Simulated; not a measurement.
A trial cell of Mg3Zn2S5, before relaxation:

```cif
data_structure
_symmetry_space_group_name_H-M 'P 1'
_symmetry_Int_Tables_number 1
_cell_length_a 13.8028
_cell_length_b 13.8028
_cell_length_c 13.8028
_cell_angle_alpha 164.058
_cell_angle_beta 164.058
_cell_angle_gamma 22.620
_cell_volume 198.35
loop_
_atom_site_label
_atom_site_type_symbol
_atom_site_fract_x
_atom_site_fract_y
_atom_site_fract_z
_atom_site_occupancy
Mg1 Mg 0.70000 0.70000 0.00000 1
Mg2 Mg 0.30000 0.30000 0.00000 1
Mg3 Mg 0.50000 0.50000 0.00000 1
Zn1 Zn 0.90000 0.90000 0.00000 1
Zn2 Zn 0.10000 0.10000 0.00000 1
S1 S 0.80000 0.80000 0.00000 1
S2 S 0.40000 0.40000 0.00000 1
S3 S 0.00000 0.00000 0.00000 1
S4 S 0.60000 0.60000 0.00000 1
S5 S 0.20000 0.20000 0.00000 1
```

The calculation used DFT PBE, scalar-relativistic, plane waves, PAW. Cutoff 420 eV, Gaussian smearing, Γ-centred meshes. Cell and atoms relax first on a coarse mesh and then on a converged one. In between, the cell is made exact in the group found at 0.06 Å. The steps can't lower the symmetry of their start. No spin polarisation.

A guess keeps its type if space group and coordination stay and the shape of the cell changes little (axis ratios within about 15 %, angles within 6°); the volume may change.

Problem. Will the relaxed cell still be of the starting type?

Solution. It keeps its type. The symmetry stays I4/mmm (No. 139). The volume per atom shrinks by 12.3 %, from 19.8 to 17.4 Å³. The shortest distance goes from 2.71 Å (Mg–S and Zn–S) to 2.57 Å (Zn–S). The ratio c/a of the conventional cell changes by a factor of 1.00. Counting neighbours within 15 % of an atom's shortest distance, the start has Mg 6, S 6, Zn 6 and the end Mg 6, S 6, Zn 6.

The last run used a 10×10×10 mesh for its 10-atom cell and Gaussian smearing of 0.02 eV. A structure relaxed within its symmetry needn't be a true minimum.

Wall-clock times with 10 atoms in the input, where recorded: PBE single point, 4.2 s; PBE cell relaxation (2 runs), 18 to 51 s each. They ran on 4 threads of Arm Neoverse V2. Launch command: `dft run input.yaml --threads 4 --pin off --max-ram 8192MiB --backend cpu --events-out ev --progress --plain --runs-dir out`. This isn't a like-for-like benchmark. The hosts were shared, and the program was a development build.
